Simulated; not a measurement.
## NbP: rattling a relaxed structure

The cell was found from a structure generator's guess, not taken from experiment.

Computed with DFT PBE, scalar-relativistic, plane waves, PAW. Settings: cutoff 420 eV, Γ-centred mesh 15×15×8 on the computed 4-atom cell, Gaussian smearing of 0.10 eV; no spin polarisation.

The cell below (4 atoms, space group P6_3/mmc (No. 194)) is relaxed within its symmetry.

```
CELL_PARAMETERS angstrom
3.31446 0.00000 0.00000
-1.65723 2.87040 0.00000
0.00000 0.00000 6.72273
ATOMIC_POSITIONS crystal
Nb 0.00000 0.00000 0.00000
Nb 0.00000 0.00000 0.50000
P 0.33333 0.66667 0.25000
P 0.66667 0.33333 0.75000
```

For the test a repeat of it with 8 atoms (edges 3.31, 3.31, 13.45 Å) was strained at random (σ = 1.5 % a component), the atoms were moved at random (σ = 0.15 Å), and all was relaxed again on a coarse 9×9×2 mesh (in the run’s order of axes) with 0.20 eV smearing, with no symmetry imposed.

Problem. Does it come back?

Solution. It returns, within 1 meV/atom of the unmoved cell on that mesh and with the same symmetry when read at 0.1 Å. No instability shows in this cell; modes of other wave vectors, which need another repeat, aren't tested.

Wall times, where recorded: PBE single point (8 atoms), 6 s; PBE cell relaxation (2 runs, 4 to 8 atoms), 94 s to 4.4 min each. They ran on one thread of Arm Neoverse V1. Each time covers all that its run computed. The hosts were shared, so the times are rough. The program was a development build.
